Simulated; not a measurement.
# Structure search for HfCl₅

Computed with DFT PBE, scalar-relativistic, plane waves, PAW. All cells share a 420 eV cutoff and Γ-centred k meshes spaced at most about 0.3 Å⁻¹ (about 0.25 or finer for metals, 2π included). No spin polarisation.

Energies over the elements count from the elements' standard structures at the same level (Cl₂ as a molecule), with no fitted energy shifts.

These are static total energies at zero pressure. Larger cells and other orderings weren't all tried, so the list isn't exhaustive. The k mesh leaves some 4 meV/atom of noise in the energy of each metallic cell. No dispersion correction is applied, so the spacing and binding between layers, chains or molecules are poorly described (R-3m at 33.6 Å³/atom, P6/mmm at 40.3 Å³/atom, P-62m, P6/mmm at 25.7 Å³/atom), and this can change margins and order among such cells. These runs have no spin–orbit coupling, which can matter for Hf. In R-3m at 33.6 Å³/atom, P6/mmm at 40.3 Å³/atom, P-62m, R-3m at 22.8 Å³/atom, P6/mmm at 25.7 Å³/atom and others an odd number of electrons in the primitive cell allows no gap without spin; a larger cell or a magnetic state could open one. A magnetic state wasn't ruled out in cells without spin, among them R-3m at 33.6 Å³/atom, P6/mmm at 40.3 Å³/atom, P-62m, R-3m at 22.8 Å³/atom, P6/mmm at 25.7 Å³/atom and others.

Invented guesses were relaxed alike, and ends that match in structure were merged. ΔE counts from the first row. Coordination counts Cl atoms around Hf (those within 1.25 times the shortest such distance or 1.15 times the sum of covalent radii; a plus sign parts nearer from farther groups; the shortest distance is added where it is long for a bond). The ends were matched against large subsets of the Crystallography Open Database and the Materials Project, so a missing match doesn't prove that a structure is unreported.

```csv
#,reached from,type and space group,atoms,Å³/atom,coordination,ΔE (meV/atom),gap on mesh (eV),in databases
1,random cell,R-3m (No. 166),6,33.6,Hf 2+6,0,0.00,no match
2,random cell,P6/mmm (No. 191),6,40.3,Hf 2+6,2,0.00,no match
3,Mg5In type (P-62m),P-62m (No. 189),6,30.6,Hf 6,38,0.00,no match
4,random cell,R-3m (No. 166),6,22.8,Hf 6,251,0.00,no match
5,SrAu5 type (P6/mmm),P6/mmm (No. 191),6,25.7,Hf 6,1144,0.00,no match
6,DyCu5 type (F-43m),F-43m (No. 216),6,20.4,Hf 16 from 3.3 Å,1290,0.00,no match
```

The first two are tied within the noise. The first: Space group R-3m (No. 166), trigonal, a = 5.649 Å, c = 21.898 Å. Hf is surrounded by 2 Cl at 2.33 Å and 6 Cl at 2.82 Å; Cl on a site of symmetry 2/m has 2 Hf at 2.82 Å, 4 Cl at 2.82 Å and 4 Cl at 3.66 Å; around Cl on a site of symmetry 3m lie 1 Hf at 2.33 Å and 6 Cl at 3.66 Å. Its energy over the elements is −1.09 eV/atom. A negative formation energy is needed for stability but isn't enough: competing phases decide. An observed structure of this formula, if there is one, may be missing.

```cif
data_structure
_symmetry_space_group_name_H-M 'P 1'
_symmetry_Int_Tables_number 1
_cell_length_a 7.9950
_cell_length_b 7.9950
_cell_length_c 7.9950
_cell_angle_alpha 41.380
_cell_angle_beta 41.380
_cell_angle_gamma 41.380
_cell_volume 201.76
loop_
_atom_site_label
_atom_site_type_symbol
_atom_site_fract_x
_atom_site_fract_y
_atom_site_fract_z
_atom_site_occupancy
Hf1 Hf 0.50000 0.50000 0.50000 1
Cl1 Cl 0.00000 0.00000 0.50000 1
Cl2 Cl 0.50000 0.00000 0.00000 1
Cl3 Cl 0.00000 0.50000 0.00000 1
Cl4 Cl 0.39341 0.39341 0.39341 1
Cl5 Cl 0.60659 0.60659 0.60659 1
```

The second: Space group P6/mmm (No. 191), hexagonal, a = 5.649 Å, c = 8.757 Å. Around Hf lie 2 Cl at 2.34 Å and 6 Cl at 2.82 Å; Cl on a site of symmetry mmm has 4 Cl at 2.82 Å, 2 Hf at 2.82 Å and 4 Cl at 3.66 Å; Cl on a site of symmetry 6mm is surrounded by 1 Hf at 2.34 Å and 6 Cl at 3.66 Å. Counting Cl atoms around Hf, the first and the second both have Hf 2+6. Cells relaxed within their symmetry can be saddle points.

```cif
data_structure
_symmetry_space_group_name_H-M 'P 1'
_symmetry_Int_Tables_number 1
_cell_length_a 5.6494
_cell_length_b 5.6494
_cell_length_c 8.7570
_cell_angle_alpha 90.000
_cell_angle_beta 90.000
_cell_angle_gamma 120.000
_cell_volume 242.04
loop_
_atom_site_label
_atom_site_type_symbol
_atom_site_fract_x
_atom_site_fract_y
_atom_site_fract_z
_atom_site_occupancy
Hf1 Hf 0.00000 0.00000 0.50000 1
Cl1 Cl 0.50000 0.00000 0.50000 1
Cl2 Cl 0.00000 0.50000 0.50000 1
Cl3 Cl 0.50000 0.50000 0.50000 1
Cl4 Cl 0.00000 0.00000 0.23335 1
Cl5 Cl 0.00000 0.00000 0.76665 1
```
